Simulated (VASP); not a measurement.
# Tc, relaxation of the cell: which settings are enough?

Tc, Fm-3m (no. 225), 1 atom in the cell. PBEsol; PAW potentials Tc_pv (PBE set). VASP 6.6.1. The cell is changed on purpose: volume scaled by 1.03.

Wanted: cell volume within 0.2 %; lattice lengths within 0.1 %; shortest distances from each atom, periodic images included within 0.005 Å.

What the run is for: cell.

Caution: several EDIFFG values stop at the same step here, so the series hardly tests them.

The series start from Plane-wave cutoff (eV): 400; Smearing width (eV): 0.1; k-point mesh: 13 × 13 × 13; Relaxation passes: 2; Ionic threshold (EDIFFG): -0.005; Electronic threshold (eV): 1e-6; Precision mode (PREC): Accurate; Relaxation algorithm: IBRION=2 POTIM=0.5. Each series keeps the choices made before it, and each single choice may use up half of a tolerance. Times cover all steps of a run.

## Plane-wave cutoff (eV)

| Plane-wave cutoff (eV) | Cell volume (Å³) | Lattice lengths, largest deviation against the largest value | Shortest distances from each atom, periodic images included, largest deviation (Å) | Time (s) |
|---|---|---|---|---|
| 260 | 13.52 | 1.3 % | 0.0343 | 27 |
| 300 | 13.98 | 0.16 % | 0.0043 | 25 |
| 340 | 14.02 | 0.071 % | 0.0019 | 34 |
| 400 | 14 | 0.11 % | 0.0031 | 45 |
| 460 | 14.02 | 0.061 % | 0.0016 | 61 |
| 560 | 14.05 | 0.0048 % | 0.0001 | 46 |
| 700 (reference) | 14.05 | 0 % | 0.0000 | 65 |

Chosen: 560, the loosest value from which every tighter one stays within half of the tolerance.

## Smearing width (eV)

| Smearing width (eV) | Cell volume (Å³) | Lattice lengths, largest deviation against the largest value | Shortest distances from each atom, periodic images included, largest deviation (Å) |
|---|---|---|---|
| 0.4 | 14.05 | 0.019 % | 0.0005 |
| 0.3 | 14.06 | 0.022 % | 0.0006 |
| 0.2 | 14.05 | 0.019 % | 0.0005 |
| 0.15 | 14.05 | 0.015 % | 0.0004 |
| 0.1 | 14.05 | 0.0089 % | 0.0002 |
| 0.05 (reference) | 14.05 | 0 % | 0.0000 |

Chosen: 0.4.

These runs use the 13 × 13 × 13 mesh, and narrower widths need denser meshes.

## k-point mesh

| k-point mesh | Cell volume (Å³) | Lattice lengths, largest deviation against the largest value | Shortest distances from each atom, periodic images included, largest deviation (Å) |
|---|---|---|---|
| 5 × 5 × 5 | 13.9 | 0.35 % | 0.0095 |
| 7 × 7 × 7 | 14.06 | 0.03 % | 0.0008 |
| 8 × 8 × 8 | 14.07 | 0.051 % | 0.0014 |
| 10 × 10 × 10 | 14.07 | 0.04 % | 0.0011 |
| 13 × 13 × 13 | 14.05 | 0.013 % | 0.0003 |
| 16 × 16 × 16 (reference) | 14.05 | 0 % | 0.0000 |

Chosen: 13 × 13 × 13.

## Relaxation passes

| Relaxation passes | Cell volume (Å³) | Lattice lengths, largest deviation against the largest value | Shortest distances from each atom, periodic images included, largest deviation (Å) |
|---|---|---|---|
| 1 | 14.05 | 0 % | 0.0000 |
| 2 | 14.05 | 0 % | 0.0000 |
| 3 (reference) | 14.05 | 0 % | 0.0000 |

Chosen: 1.

## Ionic threshold (EDIFFG)

| Ionic threshold (EDIFFG) | Cell volume (Å³) | Lattice lengths, largest deviation against the largest value | Shortest distances from each atom, periodic images included, largest deviation (Å) | Time (s) |
|---|---|---|---|---|
| -0.05 | 14.05 | 0.0015 % | 0.0000 | 38 |
| -0.02 | 14.05 | 0.0015 % | 0.0000 | 39 |
| -0.01 | 14.05 | 0.0015 % | 0.0000 | 40 |
| -0.005 | 14.05 | 0 % | 0.0000 | 56 |
| -0.002 (reference) | 14.05 | 0 % | 0.0000 | 52 |

Chosen: -0.05.

The chosen run and the next tighter one took the same steps, so the threshold itself isn't tested here.

## Electronic threshold (eV)

| Electronic threshold (eV) | Cell volume (Å³) | Lattice lengths, largest deviation against the largest value | Shortest distances from each atom, periodic images included, largest deviation (Å) | Time (s) |
|---|---|---|---|---|
| 0.0001 | 14.07 | 0.046 % | 0.0012 | 29 |
| 1e-5 | 14.05 | 0.014 % | 0.0004 | 35 |
| 1e-6 | 14.05 | 0.0011 % | 0.0000 | 38 |
| 1e-7 (reference) | 14.05 | 0 % | 0.0000 | 43 |

Chosen: 1e-5.

## Precision mode (PREC)

| Precision mode (PREC) | Cell volume (Å³) | Lattice lengths, largest deviation against the largest value | Shortest distances from each atom, periodic images included, largest deviation (Å) | Time (s) |
|---|---|---|---|---|
| Normal | 14.05 | 0 % | 0.0000 | 18 |
| Accurate (reference) | 14.05 | 0 % | 0.0000 | 35 |

Chosen: Normal.

## Relaxation algorithm

| Relaxation algorithm | Cell volume (Å³) | Lattice lengths, largest deviation against the largest value | Shortest distances from each atom, periodic images included, largest deviation (Å) | Time (s) |
|---|---|---|---|---|
| IBRION=2 POTIM=0.5 | 14.05 | 0 % | 0.0000 | 18 |
| IBRION=2 POTIM=0.2 | 14.06 | 0.02 % | 0.0005 | 13 |
| IBRION=1 POTIM=0.5 | 14.06 | 0.017 % | 0.0004 | 18 |
| IBRION=1 POTIM=0.2 | 14.06 | 0.02 % | 0.0006 | 15 |

Chosen: IBRION=2 POTIM=0.5; no other choice that stays within half of the tolerance saves 30 % of the time.

## All choices together

| Input | Cell volume (Å³) | Lattice lengths, largest deviation against the largest value | Shortest distances from each atom, periodic images included, largest deviation (Å) |
|---|---|---|---|
| the program's defaults (naive) | 13.58 | 1.1 % | 0.0308 |
| chosen settings | 14.05 | 0.0048 % | 0.0001 |
| reference settings throughout | 14.05 | 0 % | 0.0000 |

The tolerance is met.

Values of the reference run: Lattice lengths: 2.709, 2.709, 2.709 Å; Shortest distances from each atom, periodic images included: 2.709, 2.709, 2.709, 2.709 Å.

## The input

INCAR.step1:
```
GGA = PS
ISMEAR = 1
SIGMA = 0.4
LWAVE = False
LCHARG = False
NSW = 80
PREC = Normal
LASPH = True
LREAL = False
ALGO = Normal
EDIFF = 1E-5
NELM = 120
GGA_COMPAT = False
IBRION = 2
ISIF = 3
EDIFFG = -0.05
NELMIN = 4
ENCUT = 560
POTIM = 0.5
```

INCAR.step2, as INCAR.step1 but for:
```
- NSW = 80
- IBRION = 2
- ISIF = 3
- EDIFFG = -0.05
- NELMIN = 4
- POTIM = 0.5
+ ISIF = 2
```

KPOINTS:
```
Automatic mesh
0
Gamma
  13 13 13
  0 0 0
```

POSCAR.step1:
```
Tc
1.0
    0.0000000000      1.9693081864      1.9693081864
    1.9693081864      0.0000000000      1.9693081864
    1.9693081864      1.9693081864      0.0000000000
Tc
1
Direct
    0.0000000000      0.0000000000      0.0000000000
```

Commands (each step's output is kept before the next begins):
```
cat potpaw_PBE.64/Tc_pv/POTCAR > POTCAR
cp INCAR.step1 INCAR
cp POSCAR.step1 POSCAR
mpirun -np 1 vasp_std > vasp.out
cp CONTCAR POSCAR
cp INCAR.step2 INCAR
mpirun -np 1 vasp_std > vasp.out
```

The chosen input took VASP 6.6.1 18 s on 1 core (Intel Xeon Platinum 8259CL @ 2.50GHz (Skylake/Cascade Lake)), a shared host.

## An input that fails: too few ionic steps

It ends without the result that was asked for.

Changes against the starting input:
```
(steps 1 and 2)
- NSW = 80
- NELM = 120
+ NSW = 2
+ NELM = 93
```
